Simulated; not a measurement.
SiSiHF (chair-type functionalised monolayer) at its r2SCAN geometry, run in a plane-wave code at 2 levels of theory. (Calculated; spin-unpolarised; the phase may be known or hypothetical.)

The PBE0 input:
```yaml
crystal:
  lattice:
    - [3.8933036702, 0.0, 0.0]
    - [-1.9466518351, 3.371699883, 0.0]
    - [0.0, 0.0, 31.0516]
  atoms:
    - { symbol: Si, position: [0.3333333333, 0.6666666667, 0.3335710813] }
    - { symbol: Si, position: [0.6666666667, 0.3333333333, 0.3106869028] }
    - { symbol: H, position: [0.3333333333, 0.6666666667, 0.381688729] }
    - { symbol: F, position: [0.6666666667, 0.3333333333, 0.2590176686] }
  periodic: [true, true, false]
kpoints:
  mp_grid: { grid: [6, 6, 1] }
  band_path:
    path: [[0.0, 0.0, 0.0], [0.5, 0.0, 0.0], [0.3333333333, 0.3333333333, 0.0]]
    npoints: 1
hamiltonian:
  xc: pbe0
scf:
  occupations: { method: fixed }
  n_extra_bands: 5
output:
  forces: true
  stress: true
  eigenvalues: true
```

Main results, then, where recorded, the levels near the gap in eV from the Fermi energy (columns number the bands from 0), one row a point of the path (Γ, M, K):
```
Crystal: 4 atoms, lattice volume = 407.616 Å³
Symmetry: 6 space group operations
Space group: P3m1 (ITA 156)
```
```
Basis set: ecut = 420 eV, 8023 PW (Γ)
k-points: 7 of 36 (time reversal used)
Exchange kernel: α = 0.2500, full range, Wigner–Seitz truncation, v(0) = 20356.0205 eV·Å³, q-mesh 6×6×1
hybrid outer 1: dexx = +9.525e-3 eV, tail = 1.18e-5 eV
hybrid outer 2: dexx = +3.511e-7 eV, tail = 6.21e-9 eV, Δε = 9.99e-4 eV, ΔF = 7.92e-3 eV/Å
hybrid SCF converged: 2 outer / 12 inner (+5 warm-up)
Free energy (F): -2097.705663 eV
Fermi energy:    -6.642666 eV
--- Forces (eV/Å), atoms counted from 1 ---
  atom   1  Si      0.00000      0.00000    -0.01481
  atom   2  Si      0.00000      0.00000    -0.07922
  atom   3  H       0.00000      0.00000      0.00714
  atom   4  F       0.00000      0.00000      0.08660
--- 2D stress c σ (N/m, compression-positive) ---
        0.080386       0.000000       0.000000
        0.000000       0.080386       0.000000
        0.000000       0.000000       0.000000
  P = ½ c Tr σ = 0.0804 N/m
```
```tsv
band_3	band_4	band_5	band_6	band_7	band_8	band_9	band_10
-6.166	-6.166	-4.627	0.000	0.000	3.147	5.190	5.475
-6.588	-6.295	-5.704	-3.393	-1.457	3.393	4.862	6.952
-6.610	-6.301	-5.781	-3.332	-3.184	5.417	6.401	7.220
```

With PBE0 the gap is 3.15 eV and direct, at Γ.

Q: Another run on the same cell gave
```
Basis set: ecut = 420 eV, 8023 PW (Γ)
k-points: 7 of 36 (time reversal used)
hybrid outer 1: dexx = +5.096e-1 eV, tail = 1.38e-3 eV
hybrid outer 2: dexx = +2.222e-4 eV, tail = 1.13e-5 eV, Δε = 3.03e-2 eV, ΔF = 2.89e-1 eV/Å
hybrid outer 3: dexx = +2.247e-6 eV, tail = 1.56e-7 eV, Δε = 4.48e-3 eV, ΔF = 2.09e-2 eV/Å
hybrid outer 4: dexx = +3.246e-8 eV, tail = 3.68e-9 eV, Δε = 3.51e-4 eV, ΔF = 1.67e-3 eV/Å
hybrid outer 5: dexx = +7.208e-10 eV, tail = 2.84e-10 eV, Δε = 8.27e-5 eV, ΔF = 1.67e-4 eV/Å
hybrid SCF converged: 5 outer / 26 inner (+5 warm-up)
Free energy (F): -2063.784965 eV
Fermi energy:    -8.683426 eV
--- Forces (eV/Å), atoms counted from 1 ---
  atom   1  Si      0.00000      0.00000      0.24310
  atom   2  Si      0.00000      0.00000    -0.92119
  atom   3  H       0.00000      0.00000    -0.13247
  atom   4  F       0.00000      0.00000      0.81060
--- 2D stress c σ (N/m, compression-positive) ---
        1.186344       0.000000       0.000000
        0.000000       1.186344       0.000000
        0.000000       0.000000       0.000000
  P = ½ c Tr σ = 1.1863 N/m
```
```tsv
band_3	band_4	band_5	band_6	band_7	band_8	band_9	band_10
-9.665	-9.665	-6.077	0.000	0.000	7.782	8.353	8.534
-9.772	-9.742	-7.565	-4.550	-1.778	8.470	9.874	11.071
-9.995	-9.510	-7.598	-4.289	-4.047	10.738	11.265	12.129
```
Which level of theory gave it?

A: It is Hartree-Fock, judged by the exchange loop and the size of the gap (a near hybrid could fit too), on 6×6×1; the blocks that differ from the first input, but for the band path:
```yaml
hamiltonian:
  xc: hf
```
Hartree-Fock gives a direct gap of 7.78 eV at Γ. The mean in-plane stress at these positions is +1.2 N/m, compression counted positive. The stress of a hybrid is loosely converged here.

Totals of different functionals can't be compared.

The meshes of the hybrids are coarse, so their gaps aren't converged to the digits shown.

Timing: 5 timed runs behind this (inputs of 4 atoms) needed 6.8 s to 2.7 min of wall time each (median 37 s), on 4 threads of Intel Xeon Platinum 8259CL (Skylake/Cascade Lake). Among them: PBE band structure, 6.8 s; PBE relaxation, 24 s; r2SCAN relaxation, 37 s; PBE0 single point, 1.7 min. Launch command: `dft run input.yaml --threads 4 --pin off --max-ram 5529MiB --backend cpu --events-out ev --progress --plain --runs-dir out`. The times give a sense of scale, and aren't a controlled comparison. The hosts were shared, so the times are rough. The program was a development build.
